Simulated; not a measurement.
# SrHfO3: the cost of one run

Computed with an electronic-structure code (DFT PBEsol with spin–orbit coupling, plane waves, PAW, unless a step's input says otherwise).

2 further runs of the same task are left out: 1 that didn't finish, 1 set aside as unsound or not needed.

## (1) The starting structure

Symmetry: Pm-3m, No. 221, cubic system. The conventional cell has a = 4.069 Å, b = 4.069 Å, c = 4.069 Å, α = 90.00°, β = 90.00°, γ = 90.00°. Sr (site symmetry m-3m) has 12 O at 2.88 Å as nearest neighbours. Around Hf (site symmetry m-3m) lie 6 O at 2.03 Å. O (site symmetry 4/mmm) is surrounded by 2 Hf at 2.03 Å and 4 Sr at 2.88 Å.

As a file:

```cif
data_structure
_symmetry_space_group_name_H-M 'P 1'
_symmetry_Int_Tables_number 1
_cell_length_a 4.0690
_cell_length_b 4.0690
_cell_length_c 4.0690
_cell_angle_alpha 90.000
_cell_angle_beta 90.000
_cell_angle_gamma 90.000
_cell_volume 67.37
loop_
_atom_site_label
_atom_site_type_symbol
_atom_site_fract_x
_atom_site_fract_y
_atom_site_fract_z
_atom_site_occupancy
Sr1 Sr 0.00000 0.00000 0.00000 1
Hf1 Hf 0.50000 0.50000 0.50000 1
O1 O 0.00000 0.50000 0.50000 1
O2 O 0.50000 0.50000 0.00000 1
O3 O 0.50000 0.00000 0.50000 1
```

The cell is the measured one, not relaxed. At PBEsol, without spin–orbit coupling, an earlier run found 4.90 GPa for this cell of 13.474 Å³/atom (8×8×8 mesh), mesh gap 3.77 eV. The cell is compressed at this level.

## (2) Spin-orbit coupling: topological invariants

Input file input.yaml:

```yaml
crystal:
  lattice:
    - [4.0690007951, 0.0, 0.0]
    - [0.0, 4.0690007951, 0.0]
    - [0.0, 0.0, 4.0690007951]
  atoms:
    - { symbol: Sr, position: [0.0, 0.0, 0.0] }
    - { symbol: Hf, position: [0.5, 0.5, 0.5] }
    - { symbol: O, position: [0.0, 0.5, 0.5] }
    - { symbol: O, position: [0.5, 0.5, 0.0] }
    - { symbol: O, position: [0.5, 0.0, 0.5] }
basis:
  ecutwfc: 420
  ecutrho_ratio: 4
kpoints:
  mp_grid: { grid: [6, 6, 6] }
hamiltonian:
  xc: pbesol
scf:
  occupations: { method: gaussian, width: 0.05 }
output:
  forces: true
  stress: true
  eigenvalues: true
  populations: true
  topological_invariants: true
magnetization:
  noncollinear: true
  spin_orbit: true
```

Started as:

```
> dft run input.yaml --threads 8 --pin off --max-ram 15360MiB --backend cpu --events-out ev --progress --plain --runs-dir out
```

What time and memory should one allow on 8 threads of Arm Neoverse V1, shared host?

About 32 s, with a peak of 0.8 GiB.
